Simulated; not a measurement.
Computed with DFT PBE, scalar-relativistic, plane waves, PAW. Cutoff 420 eV, Γ-centred meshes of about 0.25 Å⁻¹ or finer for metals and 0.3 Å⁻¹ for insulators (2π included), Gaussian smearing. Collinear spin where magnetic atoms keep a moment.

These are static total energies at zero pressure.

Two forms of ScTiTe₃ were relaxed alike.

A. (ferromagnetic moments up to 0.8 μB)

```yaml
crystal:
  lattice:
    - [4.01754, 0.00000, 0.00000]
    - [-2.00877, 3.47929, 0.00000]
    - [0.00000, 0.00000, 10.75157]
  atoms:
    - { symbol: Sc, position: [0.00000, 0.00000, 0.16394] }
    - { symbol: Ti, position: [0.33333, 0.66667, 0.50638] }
    - { symbol: Te, position: [0.33333, 0.66667, 0.01350] }
    - { symbol: Te, position: [0.66667, 0.33333, 0.34482] }
    - { symbol: Te, position: [0.00000, 0.00000, 0.65135] }
```

B. (ferromagnetic moments up to 0.8 μB)

```yaml
crystal:
  lattice:
    - [2.00835, 1.15952, 10.38059]
    - [-2.00835, 1.15952, 10.38059]
    - [0.00000, -2.31904, 10.38059]
  atoms:
    - { symbol: Sc, position: [0.39266, 0.39266, 0.39266] }
    - { symbol: Ti, position: [0.60786, 0.60786, 0.60786] }
    - { symbol: Te, position: [0.22446, 0.22446, 0.22446] }
    - { symbol: Te, position: [0.77800, 0.77800, 0.77800] }
    - { symbol: Te, position: [0.99701, 0.99701, 0.99701] }
```

Question: Which is lower in energy, and by how much?

Answer: They are level within the accuracy (3 meV/atom apart, with B the lower in these runs). A has space group P3m1 (No. 156), 30.1 Å³/atom and no gap on its mesh; B has Sc and Ti ordered on tetradymite sites, space group R3m (No. 160), 29.0 Å³/atom and no gap. In A, Sc has 3 Te at 2.83 Å and 3 Te at 3.03 Å; Ti has 6 Te at 2.79–2.90 Å; around Te on its first site lie 3 Sc at 2.83 Å; 2 more sites not described. In B, Sc has 3 Te at 2.83 Å and 3 Te at 3.02 Å; around Ti lie 6 Te at 2.79–2.90 Å; around Te on its first site lie 3 Ti at 2.79 Å; 2 more sites not described. Both come from trial cells of a structure search, whose lowest cell (R-3, 28.2 Å³/atom) lies 82 meV/atom below the lower of the two.

For metals, differences of a few meV/atom aren't resolved. No dispersion correction is applied, so the spacing and binding between layers, chains or molecules are poorly described (P3m1, R3m), and this can change margins and order among such cells. Spin–orbit coupling, which can matter for Te, is left out. The magnetic state reached may not be the lowest. Cells relaxed within their symmetry can be saddle points. Some types were kept out of the candidates beforehand, so the set may lack a known form.

Timing: 3 of the runs behind this (PBE cell relaxation; inputs of 5 to 10 atoms) took 5 to 14 min of wall time each, on one thread of Intel Xeon 6975P-C (Granite Rapids). Launch command: `dft run input.yaml --threads 1 --pin off --max-ram 2560MiB --backend cpu --events-out ev --progress --plain --runs-dir out`. The hosts were shared, so the times are rough. The program was a development build.
